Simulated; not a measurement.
Clean, relaxed (100) surface of GdAg, space group Pm-3m (No. 221) (top face towards +c; held atoms: 1, 2):

```xyz
4
Lattice="3.6836 0.0000 0.0000 0.0000 3.6836 0.0000 0.0000 0.0000 22.5254" Properties=species:S:1:pos:R:3 pbc="T T T"
Ag    1.8418    1.8418    8.5000
Gd    0.0000    0.0000   10.3418
Ag    1.8418    1.8418   12.2417
Gd    0.0000    0.0000   13.9083
```

Theory: DFT PBE+U, scalar-relativistic, plane waves, PAW. Cutoff 420 eV; k points 7×7×1 on the computed 4-atom cell (Γ-centred); Gaussian smearing, width 0.10 eV; U_eff Gd 6.00 eV on the f shells (Löwdin-orthogonalised atomic orbitals); collinear spin with starting moments 0.0 8.1 0.0 8.1 μB. The cell repeats along c with a dipole correction in the vacuum.

With the adsorbate the run is spin-polarised, its anchoring atom started with 1 μB.

H (atom) is adsorbed on the top face, one adsorbate per 13.6 Å², and relaxed from 2 starting sites (fractions of a and b). E_ads counts from the clean slab and the free adsorbate (spin-polarised where it has unpaired electrons); negative means bound. Heights count from the highest slab atom after relaxation. Δφ is the top face's. Δp counts per cell along +c. Bonded neighbours lie within 1.25 times the sum of covalent radii. With the adsorbate the cell is lengthened along c to keep the vacuum.

```json
{"start": "top (Gd) at (0.00, 0.00)", "ends at": "(0.00, 0.00), 1 bonded neighbour", "E_ads (eV)": "-1.89", "height (Å)": "1.98", "shortest contact": "H–Gd 1.98 Å", "Δφ (eV)": "+3.16", "Δp (e·Å)": "-0.236", "cell moment (μB)": "15.3"}
{"start": "bridge (Gd-Gd) at (0.00, 0.50)", "ends at": "(0.00, 0.50), 2 bonded neighbours", "E_ads (eV)": "-2.88", "height (Å)": "1.15", "shortest contact": "H–Gd 2.17 Å", "Δφ (eV)": "+0.18", "Δp (e·Å)": "-0.004", "cell moment (μB)": "15.5"}
```

The lowest end comes from the bridge (Gd-Gd) at (0.00, 0.50) start.

Each end is the local minimum or symmetric point that its start leads to. On a slab this thin, differences under about 0.1 eV aren't settled.

The slab is thin: the adsorbate also shifts the bottom face's work function by over 0.1 eV.

The state reached may not be the lowest one. Spin-orbit coupling is left out, which matters for the bands of heavy elements.

Half the bond energy of H2 is 2.27 eV at this level, so against ½ H2 the lowest end of the 2 starts lies at -2.88 + 2.27 = -0.61 eV: splitting H2 onto such sites is downhill at this coverage (electronic energies alone, barriers aside).

Hydrogen clearly prefers the Gd–Gd bridge to the site atop Gd, with adsorption energies of -2.88 and -1.89 eV. Only the bridge is favourable relative to ½ H2. Gd is strongly electropositive, so the adsorbate is probably hydridic, with H 1s mixing into Gd 5d and 6s states. Sharing this charge between two Gd atoms strengthens the total binding even though the shortest H–Gd contact lengthens.

The work function mainly reflects where the negative charge sits. Atop Gd it lies far outside the surface and raises the barrier by 3.16 eV; at the bridge it sits lower and is better screened, so the small dipole there doesn't imply weak charge transfer.

The large cell moments fit parallel, half-filled Gd 4f shells, whereas bulk GdAg is antiferromagnetic; the parallel starting moments and the small lateral cell are the likely cause. The fourfold hollow above subsurface Ag wasn't sampled, so the bridge isn't established as the preferred site overall.

Wall-clock times, where recorded: PBE+U single point (2 atoms), 2 s; PBE+U cell relaxation (2 atoms), 14 s; PBE+U relaxation (3 runs, 4 to 5 atoms), 42 s to 1.7 min each. They ran on 4 threads of Arm Neoverse V2. Launch command: `dft run input.yaml --threads 4 --pin off --max-ram 10240MiB --backend cpu --events-out ev --progress --plain --runs-dir out`. The times give a sense of scale, and aren't a controlled comparison. The hosts were shared with other jobs. The program was a development build.
